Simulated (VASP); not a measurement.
The system is NiSe2.

```xyz
3
Lattice="0.0000 2.9480 2.9480 2.9480 0.0000 2.9480 2.9480 2.9480 0.0000" Properties=species:S:1:pos:R:3 pbc="T T T"
Ni    0.0000    0.0000    0.0000
Se    1.4740    1.4740    1.4740
Se    4.4220    4.4220    4.4220
```

The cell comes from a database or a generator and needn't be the stable form of this composition.

Base run:

- Program: VASP 6.6.1
- Functional: PBE
- Potentials or basis: VASP PAW PBE potentials, release 64 (Ni, Se)
- Cutoff: 520 eV
- k mesh: 6 × 6 × 6
- Occupations: gaussian, width 0.05 eV
- Spin: collinear spin, ferromagnetic start
- Starting moments: [1.0, 0.0, 0.0] μB
- Hubbard terms: Ni d U = 3 eV

Its results: pressure 6.8 GPa; site moments Ni +0.57; Se +0.06 μB.

Problem. The run is repeated on the same cell with these changes: further incar settings from ALGO = Normal; EDIFF = 1e-06 to ALGO = Normal; EDIFF = 1e-06; NBANDS = 22; fixed moment from none to 1 μB. What comes out?

Solution. Pressure 7.4 GPa; site moments Ni +0.70; Se +0.11 μB.

Caveats: a cell with one magnetic atom can't hold antiferromagnetic order, which such compounds often take; the total moment is fixed, so each spin has its own Fermi level (some runs).

Run times: of two timed runs behind this (PBE+U single point; inputs of 3 atoms), the shorter took 74 s of wall time and the longer 1.7 min, on one MPI rank of AMD EPYC 7571. Launch command: `mpirun -np 1 vasp_std > vasp.out`. The hosts were shared with other jobs.
